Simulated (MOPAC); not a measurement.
# PM7 on BeTe: a test of settings

Aim: start from a run with usual settings and see what each changed setting does to the results.

Program: MOPAC 23.2.5. Level of theory: PM7, atoms fixed, no spin polarisation. These are calculated values, not measurements.

### 1 Starting point

The structure is cubic, space group F-43m (No. 216). Conventional cell: a = 5.657 Å, b = 5.657 Å, c = 5.657 Å, α = 90.00°, β = 90.00°, γ = 90.00°. Around Be (site symmetry -43m) lie 4 Te at 2.45 Å. Te (site symmetry -43m) is surrounded by 4 Be at 2.45 Å.

As a file:

```cif
data_structure
_symmetry_space_group_name_H-M 'F-43m'
_symmetry_Int_Tables_number 216
_cell_length_a 5.6572
_cell_length_b 5.6572
_cell_length_c 5.6572
_cell_angle_alpha 90.000
_cell_angle_beta 90.000
_cell_angle_gamma 90.000
_cell_volume 181.06
loop_
_atom_site_label
_atom_site_type_symbol
_atom_site_symmetry_multiplicity
_atom_site_Wyckoff_symbol
_atom_site_fract_x
_atom_site_fract_y
_atom_site_fract_z
_atom_site_occupancy
Be1 Be 4 a 0.00000 0.00000 0.00000 1
Te1 Te 4 d 0.25000 0.25000 0.75000 1
```

The structure type (zincblende) is imposed and need not be the compound's stable one.

### 2 The reference run

The gap of PM6 and PM7 is a difference of Hartree-Fock-like orbital energies, with no screening; it often comes out too large, and it hangs on the parameters.

run.mop reads:

```
PM7 1SCF GRADIENTS AUX(PRECISION=6) THREADS=1
crystal as a cluster of 2x2x2 conventional cells

Be 8.485871 1 0.000000 1 -8.485871 1
Te 9.900183 1 1.414312 1 -7.071559 1
Be 2.828624 1 0.000000 1 -8.485871 1
Te 4.242935 1 1.414312 1 -7.071559 1
Be 5.657247 1 2.828624 1 -8.485871 1
Te 7.071559 1 4.242935 1 -7.071559 1
Be 8.485871 1 5.657247 1 -8.485871 1
Te 9.900183 1 7.071559 1 -7.071559 1
Be 5.657247 1 0.000000 1 -5.657247 1
Te 7.071559 1 1.414312 1 -4.242935 1
Be 8.485871 1 2.828624 1 -5.657247 1
Te 9.900183 1 4.242935 1 -4.242935 1
Be 8.485871 1 0.000000 1 -2.828624 1
Te 9.900183 1 1.414312 1 -1.414312 1
Be 0.000000 1 2.828624 1 -8.485871 1
Te 1.414312 1 4.242935 1 -7.071559 1
Be 2.828624 1 5.657247 1 -8.485871 1
Te 4.242935 1 7.071559 1 -7.071559 1
Be 5.657247 1 8.485871 1 -8.485871 1
Te 7.071559 1 9.900183 1 -7.071559 1
Be 0.000000 1 0.000000 1 -5.657247 1
Te 1.414312 1 1.414312 1 -4.242935 1
Be 2.828624 1 2.828624 1 -5.657247 1
Te 4.242935 1 4.242935 1 -4.242935 1
Be 5.657247 1 5.657247 1 -5.657247 1
Te 7.071559 1 7.071559 1 -4.242935 1
Be 8.485871 1 8.485871 1 -5.657247 1
Te 9.900183 1 9.900183 1 -4.242935 1
Be 2.828624 1 0.000000 1 -2.828624 1
Te 4.242935 1 1.414312 1 -1.414312 1
Be 5.657247 1 2.828624 1 -2.828624 1
Te 7.071559 1 4.242935 1 -1.414312 1
Be 8.485871 1 5.657247 1 -2.828624 1
Te 9.900183 1 7.071559 1 -1.414312 1
Be 5.657247 1 0.000000 1 0.000000 1
Te 7.071559 1 1.414312 1 -9.900183 1
Be 8.485871 1 2.828624 1 0.000000 1
Te 9.900183 1 4.242935 1 -9.900183 1
Be 0.000000 1 8.485871 1 -8.485871 1
Te 1.414312 1 9.900183 1 -7.071559 1
Be 0.000000 1 5.657247 1 -5.657247 1
Te 1.414312 1 7.071559 1 -4.242935 1
Be 2.828624 1 8.485871 1 -5.657247 1
Te 4.242935 1 9.900183 1 -4.242935 1
Be 0.000000 1 2.828624 1 -2.828624 1
Te 1.414312 1 4.242935 1 -1.414312 1
Be 2.828624 1 5.657247 1 -2.828624 1
Te 4.242935 1 7.071559 1 -1.414312 1
Be 5.657247 1 8.485871 1 -2.828624 1
Te 7.071559 1 9.900183 1 -1.414312 1
Be 0.000000 1 0.000000 1 0.000000 1
Te 1.414312 1 1.414312 1 -9.900183 1
Be 2.828624 1 2.828624 1 0.000000 1
Te 4.242935 1 4.242935 1 -9.900183 1
Be 5.657247 1 5.657247 1 0.000000 1
Te 7.071559 1 7.071559 1 -9.900183 1
Be 8.485871 1 8.485871 1 0.000000 1
Te 9.900183 1 9.900183 1 -9.900183 1
Be 0.000000 1 8.485871 1 -2.828624 1
Te 1.414312 1 9.900183 1 -1.414312 1
Be 0.000000 1 5.657247 1 0.000000 1
Te 1.414312 1 7.071559 1 -9.900183 1
Be 2.828624 1 8.485871 1 0.000000 1
Te 4.242935 1 9.900183 1 -9.900183 1
Tv 11.314494 1 0.000000 1 0.000000 1
Tv 0.000000 1 0.000000 1 -11.314494 1
Tv 0.000000 1 11.314494 1 0.000000 1
```

Command:

```
$ mopac run.mop
```

Output, cut to the lines that bear on the results:

```text
[...]
           Empirical Formula: Be32 Te32  =    64 atoms
[...]
     SCF FIELD WAS ACHIEVED
[...]
                                                       MOPAC v23.2.5 Linux
          FINAL HEAT OF FORMATION =      -1066.12697 KCAL/MOL =   -4460.67523 KJ/MOL
          H.o.F. per unit cell    =        -33.31647 KCAL, for 32 unit cells, unit cell = Be1 Te1
          GRADIENT NORM           =        138.05446          =       17.25681 PER ATOM
          IONIZATION POTENTIAL    =          8.047640 EV
          HOMO LUMO ENERGIES (EV) =         -8.048  3.556
          NO. OF FILLED LEVELS    =        128
          MOLECULAR WEIGHT        =       4371.5898         POINT GROUP:  C3v
          VOLUME OF UNIT CELL     =       1448.456 CUBIC ANGSTROMS
          DENSITY                 =          5.012 GRAMS/CC
                              A   =         11.314 ANGSTROMS
                              B   =         11.314 ANGSTROMS
                              C   =         11.314 ANGSTROMS
[...]
                             CARTESIAN COORDINATES
   1   Be        8.485871000     0.000000000    -8.485871000
   2   Te        9.900183000     1.414312000    -7.071559000
   3   Be        2.828624000     0.000000000    -8.485871000
   4   Te        4.242935000     1.414312000    -7.071559000
   5   Be        5.657247000     2.828624000    -8.485871000
   6   Te        7.071559000     4.242935000    -7.071559000
   7   Be        8.485871000     5.657247000    -8.485871000
   8   Te        9.900183000     7.071559000    -7.071559000
   9   Be        5.657247000     0.000000000    -5.657247000
  10   Te        7.071559000     1.414312000    -4.242935000
  11   Be        8.485871000     2.828624000    -5.657247000
  12   Te        9.900183000     4.242935000    -4.242935000
  13   Be        8.485871000     0.000000000    -2.828624000
[...]
              NET ATOMIC CHARGES AND DIPOLE CONTRIBUTIONS
  ATOM NO.   TYPE          CHARGE      No. of ELECS.   s-Pop       p-Pop
    1         Be           0.698966        1.3010     0.53621     0.76482
    2         Te          -0.698965        6.6990     1.77059     4.92837
    3         Be           0.698969        1.3010     0.53621     0.76482
    4         Te          -0.698971        6.6990     1.77059     4.92838
    5         Be           0.698966        1.3010     0.53621     0.76482
    6         Te          -0.698964        6.6990     1.77059     4.92837
    7         Be           0.698964        1.3010     0.53622     0.76482
    8         Te          -0.698964        6.6990     1.77059     4.92837
    9         Be           0.698972        1.3010     0.53621     0.76482
   10         Te          -0.698971        6.6990     1.77059     4.92838
   11         Be           0.698966        1.3010     0.53621     0.76482
   12         Te          -0.698964        6.6990     1.77059     4.92837
[...]
 * JOB ENDED NORMALLY *
[...]
```

Run time: 2.3 s. Hardware: 1 thread of Arm Neoverse V1, shared host; peak memory 0.023 GiB.

Gap 11.60 eV. The 64 atoms of the cluster fold only a few k-points onto the zone centre, so gap and energy may not be converged in the cluster's size.

### 3 Change: method = PM3

run.mop: that of step 2 with these lines changed.

```diff
@@ -1,2 +1,2 @@
-PM7 1SCF GRADIENTS AUX(PRECISION=6) THREADS=1
+PM3 1SCF GRADIENTS AUX(PRECISION=6) THREADS=1
 crystal as a cluster of 2x2x2 conventional cells
```

Command:

```
$ mopac run.mop
```

Output, cut to the lines that bear on the results:

```text
[...]
           Empirical Formula: Be32 Te32  =    64 atoms
[...]
     SCF FIELD WAS ACHIEVED
[...]
                                                       MOPAC v23.2.5 Linux
          FINAL HEAT OF FORMATION =      -1370.58037 KCAL/MOL =   -5734.50828 KJ/MOL
          H.o.F. per unit cell    =        -42.83064 KCAL, for 32 unit cells, unit cell = Be1 Te1
          GRADIENT NORM           =        320.65909          =       40.08239 PER ATOM
          IONIZATION POTENTIAL    =          7.354468 EV
          HOMO LUMO ENERGIES (EV) =         -7.354 -6.615
          NO. OF FILLED LEVELS    =        128
          MOLECULAR WEIGHT        =       4371.5898         POINT GROUP:  C3v
          VOLUME OF UNIT CELL     =       1448.456 CUBIC ANGSTROMS
          DENSITY                 =          5.012 GRAMS/CC
                              A   =         11.314 ANGSTROMS
                              B   =         11.314 ANGSTROMS
                              C   =         11.314 ANGSTROMS
[...]
              NET ATOMIC CHARGES AND DIPOLE CONTRIBUTIONS
  ATOM NO.   TYPE          CHARGE      No. of ELECS.   s-Pop       p-Pop
    1         Be           0.806780        1.1932     0.76969     0.42353
    2         Te          -0.806866        6.8069     1.85135     4.95551
    3         Be           0.806818        1.1932     0.76969     0.42350
    4         Te          -0.806761        6.8068     1.85107     4.95569
    5         Be           0.806785        1.1932     0.76967     0.42354
    6         Te          -0.806582        6.8066     1.85086     4.95572
    7         Be           0.806743        1.1933     0.76967     0.42358
    8         Te          -0.806619        6.8066     1.85087     4.95575
    9         Be           0.806629        1.1934     0.76973     0.42364
   10         Te          -0.806733        6.8067     1.85101     4.95573
   11         Be           0.806745        1.1933     0.76970     0.42355
   12         Te          -0.806826        6.8068     1.85127     4.95555
[...]
 * JOB ENDED NORMALLY *
[...]
```

Run time: 2.7 s. Hardware: 1 thread of Arm Neoverse V1, shared host; peak memory 0.023 GiB.

Totals of another method or basis aren't compared here.

### 4 Change: CUTOFP = 40

run.mop: that of step 3 with these lines changed.

```diff
@@ -1,2 +1,2 @@
-PM3 1SCF GRADIENTS AUX(PRECISION=6) THREADS=1
+PM7 1SCF CUTOFP=40 GRADIENTS AUX(PRECISION=6) THREADS=1
 crystal as a cluster of 2x2x2 conventional cells
```

Command:

```
$ mopac run.mop
```

Output, cut to the lines that bear on the results:

```text
[...]
           Empirical Formula: Be32 Te32  =    64 atoms
[...]
     SCF FIELD WAS ACHIEVED
[...]
                                                       MOPAC v23.2.5 Linux
          FINAL HEAT OF FORMATION =      -1062.08193 KCAL/MOL =   -4443.75082 KJ/MOL
          H.o.F. per unit cell    =        -33.19006 KCAL, for 32 unit cells, unit cell = Be1 Te1
          GRADIENT NORM           =        157.69105          =       19.71138 PER ATOM
          IONIZATION POTENTIAL    =          8.041079 EV
          HOMO LUMO ENERGIES (EV) =         -8.041  3.551
          NO. OF FILLED LEVELS    =        128
          MOLECULAR WEIGHT        =       4371.5898         POINT GROUP:  C3v
          VOLUME OF UNIT CELL     =       1448.456 CUBIC ANGSTROMS
          DENSITY                 =          5.012 GRAMS/CC
                              A   =         11.314 ANGSTROMS
                              B   =         11.314 ANGSTROMS
                              C   =         11.314 ANGSTROMS
[...]
              NET ATOMIC CHARGES AND DIPOLE CONTRIBUTIONS
  ATOM NO.   TYPE          CHARGE      No. of ELECS.   s-Pop       p-Pop
    1         Be           0.695829        1.3042     0.53709     0.76708
    2         Te          -0.695827        6.6958     1.77052     4.92531
    3         Be           0.695831        1.3042     0.53709     0.76708
    4         Te          -0.695833        6.6958     1.77052     4.92531
    5         Be           0.695829        1.3042     0.53709     0.76708
    6         Te          -0.695827        6.6958     1.77052     4.92531
    7         Be           0.695826        1.3042     0.53710     0.76708
    8         Te          -0.695827        6.6958     1.77052     4.92531
    9         Be           0.695835        1.3042     0.53709     0.76708
   10         Te          -0.695833        6.6958     1.77052     4.92531
   11         Be           0.695829        1.3042     0.53709     0.76708
   12         Te          -0.695826        6.6958     1.77052     4.92531
[...]
 * JOB ENDED NORMALLY *
[...]
```

Run time: 2.8 s. Hardware: 1 thread of Arm Neoverse V1, shared host; peak memory 0.027 GiB.

Against the reference run the gap moves by -0.01 eV and the energy by +2.7 meV/atom.

### 5 Change: method = PM6-ORG

run.mop: that of step 4 with these lines changed.

```diff
@@ -1,2 +1,2 @@
-PM7 1SCF CUTOFP=40 GRADIENTS AUX(PRECISION=6) THREADS=1
+PM6-ORG 1SCF GRADIENTS AUX(PRECISION=6) THREADS=1
 crystal as a cluster of 2x2x2 conventional cells
```

Command:

```
$ mopac run.mop
```

Output:

```text
[... start of the log left out ...]
    53        Be          2.8286      2.8286      0.0000
    54        Te          4.2429      4.2429     -9.9002
    55        Be          5.6572      5.6572      0.0000
    56        Te          7.0716      7.0716     -9.9002
    57        Be          8.4859      8.4859      0.0000
    58        Te          9.9002      9.9002     -9.9002
    59        Be          0.0000      8.4859     -2.8286
    60        Te          1.4143      9.9002     -1.4143
    61        Be          0.0000      5.6572      0.0000
    62        Te          1.4143      7.0716     -9.9002
    63        Be          2.8286      8.4859      0.0000
    64        Te          4.2429      9.9002     -9.9002

          DATA ARE NOT AVAILABLE FOR ELEMENT NO.  4
          DATA ARE NOT AVAILABLE FOR ELEMENT NO. 52

          Parameters for some elements are missing

           Empirical Formula: Be32 Te32  =    64 atoms

 ******************************************************************************
 *                                                                            *
 *     Error and normal termination messages reported in this calculation     *
 *                                                                            *
 * Parameters for some elements are missing                                   *
 * JOB ENDED NORMALLY                                                         *
 *                                                                            *
 ******************************************************************************

 TOTAL JOB TIME:             0.00 SECONDS

 == MOPAC DONE ==
```

It took 0.04 s on 1 thread of Arm Neoverse V1, shared host; peak memory 0.012 GiB.

The program refused the job: «Parameters for some elements are missing».

### 6 Change: method = PM6-D3H4

run.mop: that of step 5 with these lines changed.

```diff
@@ -1,2 +1,2 @@
-PM6-ORG 1SCF GRADIENTS AUX(PRECISION=6) THREADS=1
+PM6-D3H4 1SCF GRADIENTS AUX(PRECISION=6) THREADS=1
 crystal as a cluster of 2x2x2 conventional cells
```

Command:

```
$ mopac run.mop
```

Output, cut to the lines that bear on the results:

```text
[...]
           Empirical Formula: Be32 Te32  =    64 atoms
[...]
     SCF FIELD WAS ACHIEVED
[...]
                                                       MOPAC v23.2.5 Linux
          FINAL HEAT OF FORMATION =      -2502.47366 KCAL/MOL =  -10470.34980 KJ/MOL
          H.o.F. per unit cell    =        -78.20230 KCAL, for 32 unit cells, unit cell = Be1 Te1
          GRADIENT NORM           =        404.42328          =       50.55291 PER ATOM
          IONIZATION POTENTIAL    =          6.816724 EV
          HOMO LUMO ENERGIES (EV) =         -6.817  0.182
          NO. OF FILLED LEVELS    =        128
          MOLECULAR WEIGHT        =       4371.5898         POINT GROUP:  C3v
          VOLUME OF UNIT CELL     =       1448.456 CUBIC ANGSTROMS
          DENSITY                 =          5.012 GRAMS/CC
                              A   =         11.314 ANGSTROMS
                              B   =         11.314 ANGSTROMS
                              C   =         11.314 ANGSTROMS
[...]
              NET ATOMIC CHARGES AND DIPOLE CONTRIBUTIONS
  ATOM NO.   TYPE          CHARGE      No. of ELECS.   s-Pop       p-Pop
    1         Be           0.602790        1.3972     0.40466     0.99255
    2         Te          -0.602769        6.6028     1.81202     4.79075
    3         Be           0.602787        1.3972     0.40465     0.99256
    4         Te          -0.602785        6.6028     1.81202     4.79077
    5         Be           0.602789        1.3972     0.40465     0.99256
    6         Te          -0.602789        6.6028     1.81201     4.79077
    7         Be           0.602790        1.3972     0.40466     0.99255
    8         Te          -0.602745        6.6027     1.81202     4.79073
    9         Be           0.602786        1.3972     0.40464     0.99258
   10         Te          -0.602829        6.6028     1.81202     4.79081
   11         Be           0.602791        1.3972     0.40465     0.99256
   12         Te          -0.602775        6.6028     1.81202     4.79076
[...]
 * JOB ENDED NORMALLY *
[...]
```

It took 1.9 s on 1 thread of Arm Neoverse V1, shared host; peak memory 0.027 GiB.

Totals of another method or basis aren't compared here.

### 7 Change: SCFCRT = 1e-2

run.mop: that of step 6 with these lines changed.

```diff
@@ -1,2 +1,2 @@
-PM6-D3H4 1SCF GRADIENTS AUX(PRECISION=6) THREADS=1
+PM7 1SCF SCFCRT=1.D-2 GRADIENTS AUX(PRECISION=6) THREADS=1
 crystal as a cluster of 2x2x2 conventional cells
```

Command:

```
$ mopac run.mop
```

Output, cut to the lines that bear on the results:

```text
[...]
           Empirical Formula: Be32 Te32  =    64 atoms
[...]
     SCF FIELD WAS ACHIEVED
[...]
                                                       MOPAC v23.2.5 Linux
          FINAL HEAT OF FORMATION =      -1065.97286 KCAL/MOL =   -4460.03044 KJ/MOL
          H.o.F. per unit cell    =        -33.31165 KCAL, for 32 unit cells, unit cell = Be1 Te1
          GRADIENT NORM           =        134.22080          =       16.77760 PER ATOM
          IONIZATION POTENTIAL    =          8.047915 EV
          HOMO LUMO ENERGIES (EV) =         -8.048  3.554
          NO. OF FILLED LEVELS    =        128
          MOLECULAR WEIGHT        =       4371.5898         POINT GROUP:  C3v
          VOLUME OF UNIT CELL     =       1448.456 CUBIC ANGSTROMS
          DENSITY                 =          5.012 GRAMS/CC
                              A   =         11.314 ANGSTROMS
                              B   =         11.314 ANGSTROMS
                              C   =         11.314 ANGSTROMS
[...]
              NET ATOMIC CHARGES AND DIPOLE CONTRIBUTIONS
  ATOM NO.   TYPE          CHARGE      No. of ELECS.   s-Pop       p-Pop
    1         Be           0.706506        1.2935     0.53480     0.75870
    2         Te          -0.706504        6.7065     1.77046     4.93604
    3         Be           0.706508        1.2935     0.53480     0.75869
    4         Te          -0.706510        6.7065     1.77046     4.93605
    5         Be           0.706506        1.2935     0.53480     0.75870
    6         Te          -0.706504        6.7065     1.77046     4.93604
    7         Be           0.706504        1.2935     0.53480     0.75870
    8         Te          -0.706504        6.7065     1.77046     4.93604
    9         Be           0.706511        1.2935     0.53479     0.75870
   10         Te          -0.706510        6.7065     1.77046     4.93605
   11         Be           0.706506        1.2935     0.53480     0.75870
   12         Te          -0.706503        6.7065     1.77046     4.93604
[...]
 * JOB ENDED NORMALLY *
[...]
```

Run time: 2 s. Hardware: 1 thread of Arm Neoverse V1, shared host; peak memory 0.023 GiB.

Against the reference run the gap moves by 0.00 eV and the energy by +0.1 meV/atom.

### 8 Change: cluster = 1x1x1

run.mop reads:

```
PM7 1SCF GRADIENTS AUX(PRECISION=6) THREADS=1
crystal as a cluster of 1x1x1 conventional cells

Be 2.828624 1 0.000000 1 -2.828624 1
Te 4.242935 1 1.414312 1 -1.414312 1
Be 0.000000 1 2.828624 1 -2.828624 1
Te 1.414312 1 4.242935 1 -1.414312 1
Be 0.000000 1 0.000000 1 0.000000 1
Te 1.414312 1 1.414312 1 -4.242935 1
Be 2.828624 1 2.828624 1 0.000000 1
Te 4.242935 1 4.242935 1 -4.242935 1
Tv 5.657247 1 0.000000 1 0.000000 1
Tv 0.000000 1 0.000000 1 -5.657247 1
Tv 0.000000 1 5.657247 1 0.000000 1
```

Command:

```
$ mopac run.mop
```

Output:

```text
[... start of the log left out ...]

     1        Be          2.8286      0.0000     -2.8286
     2        Te          4.2429      1.4143     -1.4143
     3        Be          0.0000      2.8286     -2.8286
     4        Te          1.4143      4.2429     -1.4143
     5        Be          0.0000      0.0000      0.0000
     6        Te          1.4143      1.4143     -4.2429
     7        Be          2.8286      2.8286      0.0000
     8        Te          4.2429      4.2429     -4.2429

 General Reference for PM7:
 "Optimization of Parameters for Semiempirical Methods VI: More Modifications to the
 NDDO Approximations and Re-optimization of Parameters", J. J. P. Stewart, J. Mol. Mod., 1:32, 19 (2013)

           Empirical Formula: Be4 Te4  =     8 atoms

          Excessive size of lattice vector summation
          To avoid this problem, pack atoms more tightly in the central unit cell (try MAKPOL)
          To over-ride this safety check, add keyword 'GEO-OK'

 ******************************************************************************
 *                                                                            *
 *     Error and normal termination messages reported in this calculation     *
 *                                                                            *
 * Excessive size of lattice vector summation                                 *
 * JOB ENDED NORMALLY                                                         *
 *                                                                            *
 ******************************************************************************

 TOTAL JOB TIME:             0.01 SECONDS

 == MOPAC DONE ==
```

It took 0.04 s on 1 thread of Arm Neoverse V1, shared host; peak memory 0.012 GiB.

The program refused the job: «Excessive size of lattice vector summation».

### 9 Results

| change | ends | gap (eV) | energy (meV/atom) | pressure (GPa) | time |
| --- | --- | --- | --- | --- | --- |
| none | converged | 11.60 | 0 | – | 2.3 s |
| method = PM3 | converged | -10.86 | – | – | 2.7 s |
| CUTOFP = 40 | converged | -0.01 | +2.7 | – | 2.8 s |
| method = PM6-ORG | refused | – | – | – | 0.04 s |
| method = PM6-D3H4 | converged | -4.60 | – | – | 1.9 s |
| SCFCRT = 1e-2 | converged | 0.00 | +0.1 | – | 2 s |
| cluster = 1x1x1 | refused | – | – | – | 0.04 s |

The first row holds values, the others changes from it. Keys are the program's: temperature in eV (tblite) or K (CP2K), cutoffs in Ry, CUTOFP in Å. Among the numerical settings, CUTOFP = 40 moves the energy most (+2.7 meV/atom). 2 of the 6 changes gave no result. The changed runs test settings; they are no properties of the crystal.
